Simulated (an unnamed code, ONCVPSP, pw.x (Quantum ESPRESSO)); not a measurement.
# Equation-of-state test of one ONCV potential (scandium)

```
Element                 : scandium
Generator               : ONCVPSP 4.0.1
Type                    : optimised norm-conserving Vanderbilt (ONCV)
Functional              : PBE
Relativity              : scalar-relativistic
Frozen core             : [Ne]
Valence charge          : 11
Reference configuration : 3s2 3p6 3d1 4s1.75 4p0.25
Partial waves           : 3s+4s: rc 1.70 bohr, ncon 3, nbas 6, qcut 8.7 1/bohr, 2 projectors; 3p+4p: rc 2.05 bohr, ncon 4, nbas 9, qcut 6.7 1/bohr, 2 projectors; 3d: rc 2.15 bohr, ncon 5, nbas 9, qcut 6.3 1/bohr, 2 projectors, debl 4 Ha; f scattering state at 0.43 Ha: rc 1.95 bohr, ncon 3, nbas 6, qcut 4.9 1/bohr, 2 projectors, debl 0.4 Ha
Local potential         : polynomial inside 1.65 bohr (lpopt 4, dvloc0 4 Ha)
Core correction         : none
```

Crystal test: sc Sc in pw.x 7.5, no spin, 11³ k-points, Fermi–Dirac smearing 0.01 Ry, cutoffs 90/360 Ry. The reference is all-electron LAPW (unnamed code) with the same functional, mesh and smearing; V0 and B0 come from Birch–Murnaghan fits to the pressures at five volumes. Errors are pseudo minus all-electron; Δ is the rms difference of the E(V) curves that follow from these fits, minima aligned, over ±6 % about the mean V0. Mesh and smearing are coarse, so the numbers serve the comparison and aren't converged zero-temperature values; the lattice is a test structure that the element need not adopt.

All-electron: a0 = 2.975 Å (V0 = 26.34 Å³/atom), B0 = 35.1 GPa.

Problem. How far does the potential miss the all-electron equation of state?

Solution. mean pressure error (GPa): +0.09; a0 (Å): 2.978; a0 error (%): +0.09; B0 error (%): -0.5; Δ (meV/atom): 0.5.

```csv
V (Å³/atom),P all-electron (GPa),P pseudo (GPa)
25.005,1.97,2.07
25.663,0.95,1.04
26.321,0.02,0.11
26.979,-0.81,-0.72
27.637,-1.57,-1.48
```

Problem. At the middle volume, how do free energy and pressure move when the wave cutoff is lowered (ecutrho kept at four times it)?

Solution.

```tsv
cutoff (Ry)	shift of F (meV/atom)	shift of P (GPa)
40	+83.3	-3.04
54	+4.5	-0.17
72	+1.2	-0.04
```

Input at the middle volume:

```
&control
  calculation='scf', prefix='x', pseudo_dir='./', outdir='./tmp', tstress=.true., disk_io='none'
/
&system
  ibrav=0, nat=1, ntyp=1, ecutwfc=90, ecutrho=360, nbnd=13,
  occupations='smearing', smearing='fd', degauss=0.01
/
&electrons
  conv_thr=1e-09, mixing_beta=0.4, electron_maxstep=70
/
ATOMIC_SPECIES
Sc 1.0 Sc.UPF
CELL_PARAMETERS angstrom
  2.97463805 0.00000000 0.00000000
  0.00000000 2.97463805 0.00000000
  0.00000000 0.00000000 2.97463805
ATOMIC_POSITIONS crystal
Sc 0.0000 0.0000 0.0000
K_POINTS automatic
11 11 11 0 0 0
```

```bash
pw.x < Sc.scf.in > Sc.scf.out
```

Lines of the output:

```
Message from routine setup:
     using ibrav=0 with symmetry is DISCOURAGED, use correct ibrav instead
     lattice parameter (alat)  =       5.6213  a.u.
     unit-cell volume          =     177.6229 (a.u.)^3
     number of electrons       =        11.00
     number of Kohn-Sham states=           13
     kinetic-energy cutoff     =      90.0000  Ry
     charge density cutoff     =     360.0000  Ry
     scf convergence threshold =      1.0E-09
     Exchange-correlation= PBE
     number of k points=    56  Fermi-Dirac smearing, width (Ry)=  0.0100
     iteration #  1     ecut=    90.00 Ry     beta= 0.40
     total energy              =     -93.08090558 Ry
     estimated scf accuracy    <       0.00683457 Ry
     iteration #  2     ecut=    90.00 Ry     beta= 0.40
     total energy              =     -93.08182079 Ry
     estimated scf accuracy    <       0.00037442 Ry
     iteration #  3     ecut=    90.00 Ry     beta= 0.40
     total energy              =     -93.08187215 Ry
     estimated scf accuracy    <       0.00007445 Ry
     iteration #  4     ecut=    90.00 Ry     beta= 0.40
     total energy              =     -93.08187524 Ry
     estimated scf accuracy    <       0.00000107 Ry
     iteration #  5     ecut=    90.00 Ry     beta= 0.40
     total energy              =     -93.08187520 Ry
     estimated scf accuracy    <       0.00000043 Ry
     iteration #  6     ecut=    90.00 Ry     beta= 0.40
     total energy              =     -93.08187527 Ry
     estimated scf accuracy    <       0.00000002 Ry
     iteration #  7     ecut=    90.00 Ry     beta= 0.40
     total energy              =     -93.08187527 Ry
     estimated scf accuracy    <          7.5E-09 Ry
     iteration #  8     ecut=    90.00 Ry     beta= 0.40
     the Fermi energy is     8.6535 ev
!    total energy              =     -93.08187527 Ry
     estimated scf accuracy    <          2.7E-11 Ry
     smearing contrib. (-TS)   =      -0.01100167 Ry
     The total energy is F=E-TS. E is the sum of the following terms:
     one-electron contribution =     -42.43593686 Ry
     hartree contribution      =      22.58913248 Ry
     xc contribution           =     -12.14994521 Ry
     ewald contribution        =     -61.07412402 Ry
     convergence has been achieved in   8 iterations
          total   stress  (Ry/bohr**3)                   (kbar)     P=        1.15
     Message from routine punch:
     Nothing written, as per user request (disk_io='none')
```

The 8 pw.x runs together took about 2.5 min on one core of a shared server CPU.
